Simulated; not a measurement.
## 6 guesses for LaH and where they end

Level of theory: DFT PBE, scalar-relativistic, plane waves, PAW. All cells share a 420 eV cutoff and Γ-centred k meshes spaced about 0.3 Å⁻¹ or finer (0.25 for metals, 2π included). No spin polarisation in the final relaxations.

Each guess was relaxed in cell and atoms at zero pressure, within the symmetry of its start. These are static total energies at zero pressure. Coordination counts H atoms around La (those within 1.25 times the shortest such distance or 1.15 times the sum of covalent radii).

```
guess    made from  start group  V start (Å³/atom)                        end group  V end (Å³/atom)  coordination at the end  gap on mesh (eV)  E over the lowest end (meV/atom)
    1    InSb type        F-43m               25.4              F-43m (zinc blende)             21.4                     La 4                 0                                96
    2    GdBr type        P-3m1               20.4                            P-3m1             22.1                     La 4                 0                                45
    3    GdNi type         Cmcm               21.3                                ?                ?                        ?                 ?                                 ?
    4    NiSn type     P6_3/mmc               18.5  P6_3/mmc (anti-nickel arsenide)             19.0                     La 6                 0                                95
    5  random cell       I4/mmm               18.8                Fm-3m (rock salt)             18.2                     La 6                 0                                 0
    6  random cell         P3_1               20.5                           P3_121             20.7                     La 4                 0                               130
```

Guess 3 as it starts:

```cif
data_structure
_symmetry_space_group_name_H-M 'Cmcm'
_symmetry_Int_Tables_number 63
_cell_length_a 3.8166
_cell_length_b 10.4708
_cell_length_c 4.2641
_cell_angle_alpha 90.000
_cell_angle_beta 90.000
_cell_angle_gamma 90.000
_cell_volume 170.40
loop_
_atom_site_label
_atom_site_type_symbol
_atom_site_symmetry_multiplicity
_atom_site_Wyckoff_symbol
_atom_site_fract_x
_atom_site_fract_y
_atom_site_fract_z
_atom_site_occupancy
La1 La 4 c 0.50000 0.64000 0.25000 1
H1 H 4 c 0.50000 0.92800 0.25000 1
```

Q: Fill in the missing row: what does this guess relax into, and where does it rank?

A: It ends in space group Cmcm (No. 63), with a = 3.567 Å, b = 13.000 Å, c = 3.528 Å, 20.4 Å³/atom and no gap. It lies 97 meV/atom over the lowest end, within the noise of guess 1 and below guess 6. Counting H atoms around La, this end has La 5 and the lowest (guess 5) has La 6.

```
La H
1.0
     1.78347   -6.49982    0.00000
     1.78347    6.49982    0.00000
     0.00000    0.00000    3.52810
La H
2 2
Direct
  0.85648 0.14352 0.75000
  0.14352 0.85648 0.25000
  0.67235 0.32765 0.75000
  0.32765 0.67235 0.25000
```

Formation energies are uncorrected and refer to the elements' standard structures at the same level (H₂ as a molecule).

Q: Is the lowest end bound against the elements?

A: Yes: its formation energy is −0.43 eV/atom. Whether it is stable depends on the other phases of the system, which aren't compared here.

The k mesh leaves some 4 meV/atom of noise in the energy of each metallic cell. With hydrogen, zero-point motion can shift formation energies by some tens of meV/atom. With atoms moved at random, Fm-3m, P-3m1 and P6_3/mmc came back. Without a clear test, and held by symmetry: F-43m, Cmcm and P3_121. A lower structure may well exist outside this small set. Some types were kept out of the candidates beforehand, so the set may lack a known form.

Time and hardware: 12 of the runs behind this (PBE cell relaxation; inputs of 2 to 6 atoms) needed 3.7 s to 1.9 min of wall time each (median 31 s), on one thread of Arm Neoverse V1. Launch command: `dft run input.yaml --threads 1 --pin off --max-ram 2560MiB --backend cpu --events-out ev --progress --plain --runs-dir out`. The hosts were shared, so the times are rough. The program was a development build.
